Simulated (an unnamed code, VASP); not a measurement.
# B108N107 (V_N) in two plane-wave programs

One calculation is typed for both programs; each brings its own data sets. How far apart do they land? The cell is taken from a series of runs on this material, whose earlier steps may have relaxed, scaled, displaced or heated it; both programs get it as it stands.

Program: the unnamed code. Level of theory: plane waves, with VASP 6.6.1 beside it; PBEsol. Results are calculated unless marked as measured.

### 1. The starting structure

The cell holds 215 atoms: 108 B and 107 N. Its edges and angles: a = 13.011 Å, b = 13.011 Å, c = 13.322 Å, α = 90.0°, β = 90.0°, γ = 120.0°. It derives from BN (BN (P6_3/mmc)). Nearest the centre at fractional (0.444, 0.444, 0.375): B54 at 1.30 Å, B52 at 1.31 Å, B53 at 1.36 Å, N195 at 2.42 Å, N126 at 2.43 Å, N173 at 2.45 Å, N160 at 2.45 Å, N161 at 2.45 Å.

### 2. The unnamed code: single point, PBEsol

The unnamed code runs on its default PAW (the set named soft_2) files.

A single point takes one fixed geometry, so differences don't come from the geometry; what else differs is listed under the comparison.

The input, input.yaml:

```yaml
crystal:
  lattice:
    - [11.268, 6.505584, 0.0]
    - [-11.268, 6.505584, 0.0]
    - [0.0, 0.0, 13.322]
  atoms:
    - { symbol: B, position: [-0.00017751384, 0.2224525779, 0.12449579024] }
    - { symbol: B, position: [0.11096763535, 0.11136756481, 0.12467651873] }
    - { symbol: B, position: [0.22205848635, 0.0002421163, 0.12535112279] }
    - { symbol: B, position: [7.578601e-05, 0.1109028669, 0.37316955289] }
    - { symbol: B, position: [0.11061031019, -9.592547e-05, 0.37483423574] }
    - { symbol: B, position: [0.22258664684, 0.22254407992, 0.37415651781] }
    - { symbol: "N", position: [-0.0001855993, 0.11133070314, 0.1245820768] }
    - { symbol: "N", position: [0.11093690532, 0.00022060721, 0.12498418741] }
    - { symbol: "N", position: [0.22203929682, 0.22243355295, 0.12456179803] }
    - { symbol: "N", position: [0.00260394563, 0.22330046754, 0.372727039] }
    - { symbol: "N", position: [0.11125499638, 0.11127816453, 0.37376819662] }
    - { symbol: "N", position: [0.22264596945, 0.00173532761, 0.37614611287] }
    - { symbol: B, position: [-0.00010242196, 0.22180479017, 0.62473626928] }
    - { symbol: B, position: [0.1110122266, 0.11071008814, 0.62519573798] }
    - { symbol: B, position: [0.22207916646, -0.00045096167, 0.62567543791] }
    - { symbol: B, position: [-0.00018539367, 0.11095483931, 0.87492975039] }
    - { symbol: B, position: [0.11091980298, -0.00015224771, 0.87507583161] }
    - { symbol: B, position: [0.22204237084, 0.22207720875, 0.87508852008] }
    - { symbol: "N", position: [-0.00012614487, 0.11067848703, 0.62473820235] }
    - { symbol: "N", position: [0.11096952559, -0.00044514204, 0.62518357933] }
    - { symbol: "N", position: [0.22209088386, 0.22178226583, 0.62564072278] }
    - { symbol: "N", position: [-0.00018351467, 0.22206744141, 0.87488771467] }
    - { symbol: "N", position: [0.11091703332, 0.11095023533, 0.87502341971] }
    - { symbol: "N", position: [0.22203413781, -0.00015000816, 0.87523523075] }
    - { symbol: B, position: [-0.00019486637, 0.55577550765, 0.1246864884] }
    - { symbol: B, position: [0.1109317314, 0.44466968416, 0.12435237069] }
    - { symbol: B, position: [0.22208365741, 0.33360500094, 0.12408109843] }
    - { symbol: B, position: [0.00111137194, 0.44441530852, 0.37371296937] }
    - { symbol: B, position: [0.11557331159, 0.33483137824, 0.37144736009] }
    - { symbol: B, position: [0.22467951629, 0.55456689933, 0.37550320594] }
    - { symbol: "N", position: [-0.00019698576, 0.44466250794, 0.12461367861] }
    - { symbol: "N", position: [0.11090367639, 0.33355359635, 0.12421181219] }
    - { symbol: "N", position: [0.2220271602, 0.55578363376, 0.12449436094] }
    - { symbol: "N", position: [0.00030601122, 0.55536582434, 0.37392542235] }
    - { symbol: "N", position: [0.11302808167, 0.44449247791, 0.37323860796] }
    - { symbol: "N", position: [0.2291805904, 0.33611066192, 0.36908149386] }
    - { symbol: B, position: [-0.00015097572, 0.55510878482, 0.62473345252] }
    - { symbol: B, position: [0.11099383808, 0.4440022873, 0.62474655567] }
    - { symbol: B, position: [0.22217108558, 0.33295421727, 0.62531652977] }
    - { symbol: B, position: [-0.00016836821, 0.44429582225, 0.87488949377] }
    - { symbol: B, position: [0.11094410942, 0.33318366256, 0.87488745817] }
    - { symbol: B, position: [0.22205753207, 0.55540768625, 0.87488681518] }
    - { symbol: "N", position: [-0.00013383847, 0.44400414548, 0.62462442175] }
    - { symbol: "N", position: [0.11099261351, 0.33289669495, 0.62473471291] }
    - { symbol: "N", position: [0.22207880179, 0.55510266309, 0.62482687752] }
    - { symbol: "N", position: [-0.00017378435, 0.55540646229, 0.87489607107] }
    - { symbol: "N", position: [0.11093608111, 0.44429561286, 0.87484064752] }
    - { symbol: "N", position: [0.22203513599, 0.33317612038, 0.87494873435] }
    - { symbol: B, position: [-0.00017192435, 0.88911926863, 0.12474771336] }
    - { symbol: B, position: [0.11093213642, 0.77800002468, 0.12508102528] }
    - { symbol: B, position: [0.22203966281, 0.66687663001, 0.12494665382] }
    - { symbol: B, position: [-0.00172077943, 0.77649690406, 0.37392795257] }
    - { symbol: B, position: [0.11175158388, 0.66639258736, 0.37496591131] }
    - { symbol: B, position: [0.22190585138, 0.88966858619, 0.37605816405] }
    - { symbol: "N", position: [-0.00017498523, 0.77800355927, 0.12479662101] }
    - { symbol: "N", position: [0.11092611638, 0.66688981896, 0.12497575694] }
    - { symbol: "N", position: [0.22204612384, 0.8891140187, 0.12548312689] }
    - { symbol: "N", position: [-0.00094806296, 0.88815374637, 0.37402949188] }
    - { symbol: "N", position: [0.11058674826, 0.77751046478, 0.37497632035] }
    - { symbol: "N", position: [0.22328416584, 0.66590700798, 0.37616714985] }
    - { symbol: B, position: [-0.00013992719, 0.88844910615, 0.62484879791] }
    - { symbol: B, position: [0.11095668435, 0.7773205021, 0.62500337286] }
[... 42 lines left out ...]
    - { symbol: "N", position: [0.44425813465, 0.33357064305, 0.12499997751] }
    - { symbol: "N", position: [0.55545691231, 0.55586439725, 0.12339297997] }
    - { symbol: "N", position: [0.33693658298, 0.55405735216, 0.37629283865] }
    - { symbol: "N", position: [0.55351168502, 0.33628983081, 0.38015464852] }
    - { symbol: B, position: [0.3332140364, 0.55504771806, 0.6250200212] }
    - { symbol: B, position: [0.44430886418, 0.44394500965, 0.62518787944] }
    - { symbol: B, position: [0.55539110544, 0.33287914968, 0.62649297955] }
    - { symbol: B, position: [0.33316642756, 0.44429617292, 0.87497046293] }
    - { symbol: B, position: [0.44426175204, 0.33320110711, 0.87515622638] }
    - { symbol: B, position: [0.55535728678, 0.55539145045, 0.87497039653] }
    - { symbol: "N", position: [0.33318229641, 0.44399449115, 0.62547694228] }
    - { symbol: "N", position: [0.44430944937, 0.33276484235, 0.62727235358] }
    - { symbol: "N", position: [0.55543588625, 0.55512094424, 0.62546821026] }
    - { symbol: "N", position: [0.33315422695, 0.55541431051, 0.874883969] }
    - { symbol: "N", position: [0.44426185499, 0.44429562701, 0.87503399874] }
    - { symbol: "N", position: [0.55538075752, 0.33318688819, 0.8752601991] }
    - { symbol: B, position: [0.33315282174, 0.88910092946, 0.12559743449] }
    - { symbol: B, position: [0.44425824534, 0.77795720245, 0.12512249416] }
    - { symbol: B, position: [0.55536832863, 0.66684370934, 0.12408272811] }
    - { symbol: B, position: [0.33331415376, 0.77809755805, 0.37700881825] }
    - { symbol: B, position: [0.44429556492, 0.66715464348, 0.37705131253] }
    - { symbol: B, position: [0.555276841, 0.88908144182, 0.37700116304] }
    - { symbol: "N", position: [0.33314938654, 0.77799671156, 0.12537703086] }
    - { symbol: "N", position: [0.44425833265, 0.66688352852, 0.12454792716] }
    - { symbol: "N", position: [0.55536722137, 0.88910578089, 0.12537512526] }
    - { symbol: "N", position: [0.33306605786, 0.88945811958, 0.37697635728] }
    - { symbol: "N", position: [0.44429579215, 0.77814842567, 0.37755077485] }
    - { symbol: "N", position: [0.55166610332, 0.66143723951, 0.37624654905] }
    - { symbol: B, position: [0.33318789743, 0.88842110595, 0.62560876439] }
    - { symbol: B, position: [0.44430914765, 0.77729162446, 0.62526849697] }
    - { symbol: B, position: [0.55540408942, 0.66614258539, 0.62501411861] }
    - { symbol: B, position: [0.33315549226, 0.77763367397, 0.87508542281] }
    - { symbol: B, position: [0.44426181008, 0.6665123324, 0.87491855393] }
    - { symbol: B, position: [0.55536793055, 0.88873997152, 0.87508379695] }
    - { symbol: "N", position: [0.33318781064, 0.77732354217, 0.62531353684] }
    - { symbol: "N", position: [0.44430915391, 0.66622507685, 0.6250866549] }
    - { symbol: "N", position: [0.55543048346, 0.88844474658, 0.62531091746] }
    - { symbol: "N", position: [0.33315050238, 0.88874760656, 0.87524324214] }
    - { symbol: "N", position: [0.44426179571, 0.77763871622, 0.87504285682] }
    - { symbol: "N", position: [0.55536946764, 0.66652183455, 0.87488281876] }
    - { symbol: B, position: [0.66645748846, 0.22244169919, 0.12535754674] }
    - { symbol: B, position: [0.77758430463, 0.1113264358, 0.1250827961] }
    - { symbol: B, position: [0.88871120866, 0.00022873379, 0.1246793531] }
    - { symbol: B, position: [0.66668298702, 0.11206228322, 0.37606761999] }
    - { symbol: B, position: [0.77684133672, -0.00105604025, 0.37495528419] }
    - { symbol: B, position: [0.89031294711, 0.22251664522, 0.37393839461] }
    - { symbol: "N", position: [0.66647023357, 0.11132619835, 0.12548700654] }
    - { symbol: "N", position: [0.77759040484, 0.00022229448, 0.1249708356] }
    - { symbol: "N", position: [0.88869138046, 0.22243697339, 0.12480275248] }
    - { symbol: "N", position: [0.66594007822, 0.22338856455, 0.37617227535] }
    - { symbol: "N", position: [0.77800399906, 0.11122476508, 0.37497885652] }
    - { symbol: "N", position: [0.88828376556, -0.000643297, 0.37390839183] }
    - { symbol: B, position: [0.66653909476, 0.22177910609, 0.62567707914] }
    - { symbol: B, position: [0.77766179284, 0.11067311037, 0.62500204703] }
    - { symbol: B, position: [0.88876938621, -0.00043106347, 0.62472674077] }
    - { symbol: B, position: [0.6664853112, 0.11096795028, 0.87517895295] }
    - { symbol: B, position: [0.77758730146, -0.0001564514, 0.87495873259] }
    - { symbol: B, position: [0.88871274303, 0.22207187499, 0.87495395933] }
    - { symbol: "N", position: [0.66654665675, 0.11066565815, 0.62541799588] }
    - { symbol: "N", position: [0.77765593688, -0.00043779819, 0.62482697837] }
    - { symbol: "N", position: [0.88876794436, 0.22178844564, 0.62474165098] }
    - { symbol: "N", position: [0.66648933953, 0.22207741113, 0.87523540916] }
    - { symbol: "N", position: [0.77759486317, 0.11096183706, 0.8750324426] }
    - { symbol: "N", position: [0.88869726996, -0.00015795494, 0.87489363063] }
    - { symbol: B, position: [0.66643261574, 0.55577937713, 0.12407769842] }
    - { symbol: B, position: [0.77754872102, 0.44465802869, 0.12468196059] }
    - { symbol: B, position: [0.88868812341, 0.33354940033, 0.12475708286] }
    - { symbol: B, position: [0.66599429784, 0.44425246652, 0.37417624646] }
    - { symbol: B, position: [0.77797805297, 0.33359142594, 0.37486244263] }
    - { symbol: B, position: [0.88851269448, 0.55512058474, 0.37318275384] }
    - { symbol: "N", position: [0.66647705999, 0.44465226718, 0.12456262474] }
    - { symbol: "N", position: [0.77757915788, 0.33354180586, 0.12499325615] }
    - { symbol: "N", position: [0.88870196524, 0.55577430246, 0.12458655641] }
    - { symbol: "N", position: [0.65941081497, 0.55123083127, 0.36905897023] }
    - { symbol: "N", position: [0.77732920607, 0.44431914274, 0.37379437785] }
    - { symbol: "N", position: [0.88953823658, 0.33339956728, 0.37405270086] }
    - { symbol: B, position: [0.66644743286, 0.5550921183, 0.62531215865] }
    - { symbol: B, position: [0.77760628091, 0.44400720242, 0.62519904334] }
    - { symbol: B, position: [0.88875833534, 0.33289830913, 0.6248540603] }
    - { symbol: B, position: [0.66648115646, 0.44429661158, 0.87508823605] }
    - { symbol: B, position: [0.77760367742, 0.33318952346, 0.8750767854] }
    - { symbol: B, position: [0.88870882379, 0.55540170754, 0.87493052632] }
    - { symbol: "N", position: [0.66652778103, 0.44400066316, 0.62564085021] }
    - { symbol: "N", position: [0.77764871308, 0.33289458633, 0.62518781123] }
    - { symbol: "N", position: [0.88874454365, 0.55511399781, 0.62474235371] }
    - { symbol: "N", position: [0.66648861302, 0.55540277984, 0.87494769259] }
    - { symbol: "N", position: [0.77760637649, 0.44429477081, 0.87502406175] }
    - { symbol: "N", position: [0.88871491943, 0.33318387206, 0.87495663198] }
    - { symbol: B, position: [0.66647698278, 0.88909562854, 0.12494137452] }
    - { symbol: B, position: [0.77758490408, 0.77799621834, 0.12434367055] }
    - { symbol: B, position: [0.88869386976, 0.66688805005, 0.12449289258] }
    - { symbol: B, position: [0.66392122575, 0.77419939389, 0.37547275737] }
    - { symbol: B, position: [0.77302147233, 0.66355828719, 0.37142925981] }
    - { symbol: B, position: [0.88748183487, 0.88760218576, 0.37368894607] }
    - { symbol: "N", position: [0.6664897661, 0.77801509703, 0.12448669826] }
    - { symbol: "N", position: [0.77761256348, 0.66690782728, 0.12420590742] }
    - { symbol: "N", position: [0.8887133022, 0.8891176357, 0.12460322599] }
    - { symbol: "N", position: [0.6653103336, 0.88692780899, 0.3761505688] }
    - { symbol: "N", position: [0.77556636404, 0.77576490202, 0.37320946756] }
    - { symbol: "N", position: [0.88598716337, 0.66499158903, 0.37272404701] }
    - { symbol: B, position: [0.66653774898, 0.88842694572, 0.62499549088] }
    - { symbol: B, position: [0.77762456641, 0.77731772858, 0.62473863763] }
    - { symbol: B, position: [0.8887209891, 0.66621669643, 0.6247355562] }
    - { symbol: B, position: [0.66646601167, 0.77761190242, 0.87488420616] }
    - { symbol: B, position: [0.7775794592, 0.66650132811, 0.87488562523] }
    - { symbol: B, position: [0.88869203038, 0.88872607876, 0.87488656879] }
    - { symbol: "N", position: [0.66653932334, 0.77733288891, 0.62481749006] }
    - { symbol: "N", position: [0.77762572447, 0.66621334448, 0.62472971276] }
    - { symbol: "N", position: [0.88875212858, 0.88844706084, 0.62461619807] }
    - { symbol: "N", position: [0.66647914923, 0.88874003207, 0.8749655885] }
    - { symbol: "N", position: [0.77758763124, 0.77762144143, 0.87483704246] }
    - { symbol: "N", position: [0.88870704727, 0.66651258711, 0.87488690058] }
  host:
    repeats: [3, 3, 2]
    atoms:
      - { symbol: B, position: [0.0, 0.66666667, 0.25] }
      - { symbol: B, position: [0.33333333, 0.33333333, 0.25] }
      # ... 10 more atoms of the perfect host
basis:
  ecutwfc: 420
  xc_grid: 2
hamiltonian:
  xc: pbesol
kpoints:
  mp_grid: { grid: [1, 1, 1] }
magnetization:
  spin_polarized: true
  initial_magnetization: 1
  spin_locking: { lock_magnetization: hard }
scf:
  occupations: { method: fermi_dirac, width: 0.01 }
  max_iter: 80
  n_extra_bands: 70
  lower_state_search: "off"
output:
  eigenstates: { localisation: true }
  orbitals: { bands: [v7, c6], matrix_elements: [hbar_velocity] }
checkpoint:
  read: "../exc.ground.q0_M1.run"
```

The run is started by

```bash
> dft run input.yaml --threads 12 --pin off --max-ram 56524MiB --backend cuda --events-out ev --progress --plain --runs-dir out
```

What it wrote:

```text
Warning: the band count 500 (scf.n_extra_bands) hosts the net moment |M| = 1.0000 μB (N_el = 859) but caps the reachable moment at 2·n_bands − N_el = 141.0000 μB, below the 645 bands that the automati [...]
[...]
Engine: dft, aarch64-unknown-linux-gnu
[...]
Pseudopotential: B, paw, valence charge 3, recommended cutoff 420 eV (normal), B.paw
Pseudopotential: N, paw, valence charge 5, recommended cutoff 420 eV (normal), N.paw
Functional definition: PBEsol
[...]
Crystal: 215 atoms, lattice volume = 1953.136 Å³
Basis set: ecut = 420 eV, 38193 PW (Γ), exchange–correlation on 180×180×180 points (8 copies of the dense FFT grid, shifted against one another)
Bands: 500, of which v1, the nominal top of the filled ones, is band 430 counted from 1 (429 counted from 0)
[...]
preconditioner: auto → Resta (q_TF=auto, 2.379 Å⁻¹)  ε∞=4.8  [insulator: Δε(μ)=1.621 eV  Ē_g=12.712 eV  σ=0.010 eV  W_gap=1.00  n_scr=406 (ndim 8)  ℏωp=24.6 eV  f_vac=0.016  D(μ)=0.00/eV (n_scr^D=0)   [...]
spin=Collinear: Resta preconditioning applied to the charge; magnetization (m = ρ↑ − ρ↓) channel mixes plain (no charge-response kernel on spin).
SCF iter   2: F=—  HF=-57260.828474 eV  |F-HF|=—  |Δ(HF+E_count)|=   2.00e-9  Δρ=2.65e-7 (↑2.16e-7 ↓2.65e-7)  dr2=3.55e-9  dr2_m=3.33e-10  M=1.000 μB ∫|m|=1.095 μB  β_m=0.63  ethr=1.00e-12  ⟨swp⟩=2.0  [...]
SCF iter   3: F=—  HF=-57260.828474 eV  |F-HF|=—  |Δ(HF+E_count)|=   3.82e-9  Δρ=8.24e-8 (↑7.64e-8 ↓8.24e-8)  dr2=4.83e-10  dr2_m=3.74e-11  M=1.000 μB ∫|m|=1.095 μB  β_m=0.74  ethr=1.00e-12  ⟨swp⟩=2.0 [...]
SCF iter   4: F=—  HF=-57260.828474 eV  |F-HF|=—  |Δ(HF+E_count)|=  5.38e-10  Δρ=2.49e-8 (↑2.49e-8 ↓2.32e-8)  dr2=5.39e-11  dr2_m=7.79e-13  M=1.000 μB ∫|m|=1.095 μB  β_m=0.74  ethr=1.00e-12  ⟨swp⟩=2.0 [...]
[...]
SCF 1 converged in 5 iterations: F = -57260.828474 eV  dr2 = 5.77e-12
[...]
SCF converged after 5 iterations
[...]
```

Run time: 3.4 s. Hardware: 1 × NVIDIA GB200 with 12 threads of Arm Neoverse V2, shared host; peak memory 2.1 GiB.

(Part 1 of 2 ends here.)

[Lines on the potential files, build, host, timing and source positions are cut from VASP's logs without a mark.]

[Logs are printed without paths, hosts, clocks, repeated set-up lines and the standing remarks that a program may print on its own settings, such as how far it seeks lower states.]

[Hosts, paths, dates, database ids (printed as entryN), source tags and the programs' standing remarks are cut or masked in the printed files.]

[VASP runs that did not converge can be left out without a line of their own.]
